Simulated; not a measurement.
These are results of DFT PBE, scalar-relativistic, plane waves, PAW, not measurements. All cells share a 420 eV cutoff and Γ-centred k meshes spaced at most about 0.3 Å⁻¹ (about 0.25 or finer for metals, 2π included). Collinear spin in cells that started with moments and kept them past the coarse steps, no spin elsewhere.

These are static total energies at zero pressure.

Compare these two cells of KRuO2, each relaxed at this level.

A. (site moments under 0.1 μB)

Space group P4/mmm (No. 123). a = 3.798 Å, b = 3.798 Å, c = 4.480 Å, α = 90.00°, β = 90.00°, γ = 90.00°
| atom | site | symmetry | x | y | z |
| --- | --- | --- | --- | --- | --- |
| K | 1d | 4/mmm | 0.5000 | 0.5000 | 0.5000 |
| Ru | 1a | 4/mmm | 0.0000 | 0.0000 | 0.0000 |
| O | 2f | mmm. | 0.5000 | 0.0000 | 0.0000 |

B. (site moments Ru 2.0; O 0.2, 0.4 μB)

Space group P4/mmm (No. 123). a = 3.427 Å, b = 3.427 Å, c = 4.572 Å, α = 90.00°, β = 90.00°, γ = 90.00°
```csv
atom,site,symmetry,x,y,z
K,1b,4/mmm,0.0000,0.0000,0.5000
Ru,1c,4/mmm,0.5000,0.5000,0.0000
O,1a,4/mmm,0.0000,0.0000,0.0000
O,1d,4/mmm,0.5000,0.5000,0.5000
```

Question: Which would you expect to be lower, and how large is the difference?

Answer: A is lower, by 1.01 eV/atom. A has space group P4/mmm (No. 123), 16.2 Å³/atom and no gap on its mesh; B has space group P4/mmm (No. 123), 13.4 Å³/atom and no gap. Counting O atoms around K and Ru (those within 1.25 times the shortest such distance or 1.15 times the sum of covalent radii, 1.27 where that leaves under three), A has K 8, Ru 4 and B has K 6, Ru 6. Their magnetic states differ too. The lower one is the more open, so pressure narrows the difference. Both come from invented guesses.

The magnetic state reached may not be the lowest. Cells relaxed within their symmetry can be saddle points. Some candidate types were left out of the draw beforehand, so a known form may be missing.

Run times: of two of the runs behind this (PBE cell relaxation; inputs of 4 atoms), the shorter took 4.9 min of wall time and the longer 6.4 min, on one thread of Intel Xeon at 2.5 GHz (Skylake/Cascade Lake). Launch command: `dft run input.yaml --threads 1 --pin off --max-ram 2560MiB --backend cpu --events-out ev --progress --plain --runs-dir out`. The hosts were shared, so the times are rough. The program was a development build.
